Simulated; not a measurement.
An input:

```yaml
crystal:
  lattice:
    - [0.0, 2.6615832179, 2.6615832179]
    - [2.6615832179, 0.0, 2.6615832179]
    - [2.6615832179, 2.6615832179, 0.0]
  atoms:
    - { symbol: Na, position: [0.0, 0.0, 0.0] }
hamiltonian:
  xc: r2scan0
  pseudopotentials:
    kind: paw
    paw:
      Na: "pseudopotentials/Na.paw"
basis:
  ecutwfc: 500
  fft_grid_basis: typed
kpoints:
  mp_grid: { grid: [5, 5, 5], shift: [0, 0, 0] }
magnetization:
  spin_polarized: false
scf:
  occupations: { method: fermi_dirac, width: 0.1 }
```

Terminal output

```
Engine: dft, aarch64-unknown-linux-gnu
Pseudopotentials: kind: paw
Pseudopotential: Na, paw, valence charge 9, recommended cutoff 500 eV (meta_gga) 
Functional definition: r2SCAN0
  parameter a = 0.25
  parameter k0 = 0.174
  parameter k1 = 0.065
  parameter a1 = 4.9479
  exchange = (1 - a)*r2scan_x(k0 = k0, k1 = k1, a1 = a1) + a*exact_x
  correlation = r2scan_c
Crystal: 1 atoms, lattice volume = 37.709 Å³
Basis set: ecut = 500 eV, 941 PW (Γ), exchange–correlation on 120×120×120 points (64 copies of the dense FFT grid, shifted against one another)
Bands: 9, of which v1, the nominal top of the filled ones, is band 5 counted from 1 (4 counted from 0)
Symmetry: 48 space group operations
Space group: Fm-3m (ITA 225), of the structure as read, at distance tolerance 3.4e-5 Å
k-points: 10 of 125
Non-local potential: Na, projectors of the file, l = 0: 3, l = 1: 2, l = 2: 1
PAW form: soft (Blöchl's): semilocal exchange-correlation on the pseudo side does not see the compensation charge
PAW frozen core: Na, regenerated for the run's functional, and the local potential with it (the file was generated under x = pbe(κ = 0.804, μ = 0.2195149727645171), c = pbe(β = 0.06672455060314922))
PAW one-centre angular grid: Na, 302 points (default); XC on 339 of its mesh's 2595 points in the sphere
Initial density: superposition of atomic densities (neutral atoms: chi_scale 0, normalization atom), corrected by the library's trained network
Initial wavefunctions: pseudopotential atomic-orbital guess
Functional: x = r2scan, c = r2scan; τ floored in thin density (d = 2e-4 eV/Å³), warm-up for x = 0.75 r2scan + 0.25 exact, c = r2scan; τ floored in thin density (d = 2e-4 eV/Å³)
SCF iter   1: F=—  HF=-1488.670367 eV  |F-HF|=—  |Δ(HF+E_count)|=         —  Δρ=7.08e-3  dr2=8.38e-3  dr2_τ=1.10e-4  ethr=1.77e-3  ⟨swp⟩=7.9  Hψ=440  notcnv=0
iter 2 solved again at ethr=4.49e-6 eV; its pass at ethr=9.31e-5 eV (dr2=4.04e-4 eV) is discarded
SCF iter   2: F=—  HF=-1488.665314 eV  |F-HF|=—  |Δ(HF+E_count)|=   5.05e-3  Δρ=1.49e-3  dr2=4.05e-4  dr2_τ=2.23e-4  ethr=4.49e-6  ⟨swp⟩=2.0  Hψ=365  notcnv=0
SCF iter   3: F=—  HF=-1488.665604 eV  |F-HF|=—  |Δ(HF+E_count)|=   2.90e-4  Δρ=4.11e-4  dr2=2.81e-5  dr2_τ=7.85e-6  ethr=4.49e-6  ⟨swp⟩=3.0  Hψ=189  notcnv=0
SCF iter   4: F=—  HF=-1488.665659 eV  |F-HF|=—  |Δ(HF+E_count)|=   5.44e-5  Δρ=9.19e-6  dr2=3.72e-8  dr2_τ=6.19e-9  ethr=3.12e-7  ⟨swp⟩=2.0  Hψ=297  notcnv=0
SCF iter   5: F=—  HF=-1488.665659 eV  |F-HF|=—  |Δ(HF+E_count)|=   1.06e-7  Δρ=2.70e-6  dr2=8.52e-10  dr2_τ=4.81e-10  ethr=4.14e-10  ⟨swp⟩=3.1  Hψ=180  notcnv=0
SCF iter   6: F=-1488.665659 eV  HF=-1488.665659 eV  |F-HF|=9.09e-12  |Δ(HF+E_count)|=   2.42e-9  Δρ=2.27e-7  dr2=8.63e-12  dr2_τ=9.81e-13  ethr=9.47e-12  ⟨swp⟩=3.0  Hψ=188  notcnv=0
SCF 1 converged in 6 iterations: F = -1488.665659 eV  dr2 = 8.63e-12
Initial density: handed on by an earlier stage of this run
Initial wavefunctions: those handed on with the density
Functional: x = 0.75 r2scan + 0.25 exact, c = r2scan; τ floored in thin density (d = 2e-4 eV/Å³)
Frozen-core exchange: fock
iter 1 solved again at ethr=1.08e-5 eV; its pass at ethr=1.00e-1 eV (dr2=9.75e-4 eV) is discarded
SCF iter   1: F=—  HF=-1488.407947 eV  |F-HF|=—  |Δ(HF+E_count)|=         —  Δρ=2.26e-3  dr2=9.81e-4  dr2_τ=5.63e-5  ethr=1.08e-5  ⟨swp⟩=4.2  Hψ=452  notcnv=0
SCF iter   2: F=—  HF=-1488.407308 eV  |F-HF|=—  |Δ(HF+E_count)|=   6.39e-4  Δρ=4.54e-4  dr2=7.46e-5  dr2_τ=8.12e-6  ethr=1.04e-5  ⟨swp⟩=3.0  Hψ=174  notcnv=0
SCF iter   3: F=—  HF=-1488.407291 eV  |F-HF|=—  |Δ(HF+E_count)|=   1.66e-5  Δρ=8.31e-5  dr2=2.98e-5  dr2_τ=5.71e-7  ethr=4.78e-7  ⟨swp⟩=3.0  Hψ=180  notcnv=0
SCF iter   4: F=—  HF=-1488.407579 eV  |F-HF|=—  |Δ(HF+E_count)|=   2.88e-4  Δρ=2.13e-4  dr2=8.58e-6  dr2_τ=8.91e-8  ethr=9.32e-9  ⟨swp⟩=4.0  Hψ=282  notcnv=0
SCF iter   5: F=-1488.407572 eV  HF=-1488.407572 eV  |F-HF|=6.45e-10  |Δ(HF+E_count)|=   6.56e-6  Δρ=5.17e-6  dr2=1.94e-7  dr2_τ=1.70e-9  ethr=9.32e-9  ⟨swp⟩=3.9  Hψ=203  notcnv=0
SCF 2 stopped early in 5 iterations: F = -1488.407572 eV  dr2 = 1.94e-7
hybrid outer 1: dexx = +2.966e-4 eV, tail = 5.87e-6 eV
Frozen-core exchange: fock
SCF iter   1: F=—  HF=-1488.407545 eV  |F-HF|=—  |Δ(HF+E_count)|=         —  Δρ=2.99e-5  dr2=9.26e-7  dr2_τ=8.93e-9  ethr=3.26e-7  ⟨swp⟩=3.3  Hψ=200  notcnv=0
iter 2 solved again at ethr=4.48e-11 eV; its pass at ethr=1.59e-9 eV (dr2=4.03e-9 eV) is discarded
SCF iter   2: F=—  HF=-1488.407545 eV  |F-HF|=—  |Δ(HF+E_count)|=   1.05e-7  Δρ=6.55e-6  dr2=7.98e-7  dr2_τ=2.10e-9  ethr=4.48e-11  ⟨swp⟩=2.3  Hψ=357  notcnv=0  defer=3
SCF iter   3: F=-1488.407569 eV  HF=-1488.407569 eV  |F-HF|=1.30e-8  |Δ(HF+E_count)|=   2.45e-5  Δρ=6.15e-6  dr2=1.38e-8  dr2_τ=1.42e-11  ethr=4.48e-11  ⟨swp⟩=4.2  Hψ=227  notcnv=0
SCF 3 converged in 3 iterations: F = -1488.407569 eV  dr2 = 1.38e-8
hybrid outer 2: dexx = +3.908e-8 eV, tail = 3.47e-8 eV, Δε = 1.29e-3 eV (about 2.31e-4 eV left of the loop's levels)
hybrid SCF converged: 2 outer / 8 inner (+6 warm-up), last move |dexx| = 3.91e-8 eV, tail = 3.47e-8 eV
Stability not checked: this state was not tested for a lower state beside it, because the functional holds exact exchange (a hybrid, or Hartree-Fock), whose exchange loop this test does not read (fock_operator; see scf.lower_state_search)
Free energy (F): -1488.407569 eV
Frozen-core exchange: fock
Harris-Foulkes:  -1488.407569 eV  (|F-HF|=1.30e-8)
Internal energy: -1488.401017 eV  (E = F + TS)
E sigma→0 (E₀):  -1488.404293 eV
Entropy (-TS):   -0.006552 eV (-6.552 meV/atom)
Fermi energy:    1.861946 eV
--- Per-component energies (eV) ---
  E_band       = -280.531612
  E_kinetic    = 120.382680
  E_local      = -1451.823954  (includes V_loc(G=0)·N_el)
  E_nonlocal   = 115.809274
  E_hartree    = 532.798800
  E_xc         = -27.749267
  E_vxc        = -40.882501  (∫ρ·V_xc dr)
  E_exx        = -46.329577  (= α·E_x^exact, valence–valence)
  E_paw        = -229.136937  (= ΣΔE_a)
  E_vpaw       = -0.194303  (= ΣTr[D̂ρ^β])
  E_aug_tail   = -0.000001  (compensation charges beyond the density's cutoff)
  E_vtau       = 3.241092  (kinetic-family band-sum trace: ∫τ·v_τ [+ j·A + Jᵃ·Aᵃ] dr)
  E_ewald      = -502.299856
  E_core_change = -0.052179  (= ΣΔE_core)
  E_smearing   = -0.006552  (= −TS)
  E_closure    = 0.000000  (closes the sum)
  Σ components = -1488.407569   (vs F -1488.407569, Δ=0.00e0)
--- Band table (eV; the first three rows and the last of 10) ---
  k-point 0: bands = ["-58.1711", "-27.3163", "-27.3163", "-27.3163", "-2.6773", "14.0003", "14.0003"]
  k-point 1: bands = ["-58.1705", "-27.3273", "-27.3177", "-27.3177", "-1.9010", "9.3904", "13.2970"]
  k-point 2: bands = ["-58.1697", "-27.3447", "-27.3198", "-27.3198", "0.6216", "4.8673", "12.9698"]
  k-point 9: bands = ["-58.1691", "-27.3395", "-27.3321", "-27.3252", "3.0977", "6.2100", "6.8528"]
  guard bands above this table: 2 of the run's 9 bands. The solve was not asked for them (output.publish_guard_bands: true or output.eigenvalues: true publishes all)
```

Launched by

```sh
dft run input.yaml --threads 4 --pin off --max-ram 8192MiB --backend cpu --events-out ev --progress --plain --runs-dir out
```

On 4 threads of Arm Neoverse V1 (shared host) this took about 2.6 s of wall time and 7.8 s of CPU time, with 0.63 GiB at the peak.
